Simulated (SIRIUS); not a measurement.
Wanted: the native input for a SIRIUS 7.10.0 run.

| Property | Result |
| --- | --- |
| Task | single point |
| Functional | PBE |
| Potentials or basis | PseudoDojo 0.5 PBE stringent (scalar relativistic) |
| Cutoff | 1152 eV |
| Density cutoff | 4606 eV |
| k mesh | 9 × 9 × 9 |
| Occupations | fermi-dirac, width 0.05 eV |
| Spin | no spin polarisation |
| Libxc names | ["XC_GGA_X_PBE", "XC_GGA_C_PBE"] |
| Energy tol | 1e-08 Ha |
| Density tol | 1e-06 |
| Mixer | anderson |
| Mixing beta | 0.7 |
| Max scf | 100 |
| Radial cutoff for the potentials' integrals | 6.5 bohr |

Crystal: PtS.

```xyz
2
Lattice="0.0000 2.6676 2.6676 2.6676 0.0000 2.6676 2.6676 2.6676 0.0000" Properties=species:S:1:pos:R:3 pbc="T T T"
Pt    2.6676    2.6676    2.6676
S     0.0000    0.0000    0.0000
```

The cell comes from a database or a generator and needn't be the stable form of this composition.

One way to write it, as run:

sirius.json

```json
{
  "control": {
    "processing_unit": "cpu",
    "verbosity": 2,
    "num_bands_to_print": 20,
    "print_forces": true,
    "print_stress": true
  },
  "parameters": {
    "electronic_structure_method": "pseudopotential",
    "xc_functionals": ["XC_GGA_X_PBE", "XC_GGA_C_PBE"],
    "gk_cutoff": 9.2,
    "pw_cutoff": 18.4,
    "ngridk": [9, 9, 9],
    "shiftk": [0, 0, 0],
    "smearing": "fermi_dirac",
    "smearing_width": 0.0018374661,
    "num_bands": 20,
    "num_mag_dims": 0,
    "num_dft_iter": 100,
    "energy_tol": 1e-08,
    "density_tol": 1e-06
  },
  "iterative_solver": {
    "type": "davidson",
    "min_tolerance": 1e-09,
    "tolerance_scale": [0.1, 0.25]
  },
  "mixer": {
    "type": "anderson",
    "beta": 0.7,
    "max_history": 8
  },
  "settings": {
    "tol_ne": 1e-10,
    "pseudo_grid_cutoff": 6.5
  },
  "unit_cell": {
    "lattice_vectors": [
      [0.0, 5.040939263896, 5.040939263896],
      [5.040939263896, 0.0, 5.040939263896],
      [5.040939263896, 5.040939263896, 0.0]
    ],
    "atom_coordinate_units": "lattice",
    "atom_types": ["Pt", "S"],
    "atom_files": {
      "Pt": "Pt.json",
      "S": "S.json"
    },
    "atoms": {
      "Pt": [
        [0.5, 0.5, 0.5]
      ],
      "S": [
        [0.0, 0.0, 0.0]
      ]
    }
  }
}
```

Potentials or basis: PseudoDojo 0.5 PBE stringent (scalar relativistic).

Launch:

```console
$ upf_to_json Pt.upf
$ upf_to_json S.upf
$ OMP_NUM_THREADS=1 sirius.scf --input=sirius.json --output=out.json --task=0
```

Results of the run:

```
Pressure               : -16.3 GPa
Band gap on the k mesh : none (metal or under the smearing width)
```

It took 67 s on 1 thread of Arm Neoverse V1, with other jobs on the host, peak memory 0.47 GiB.
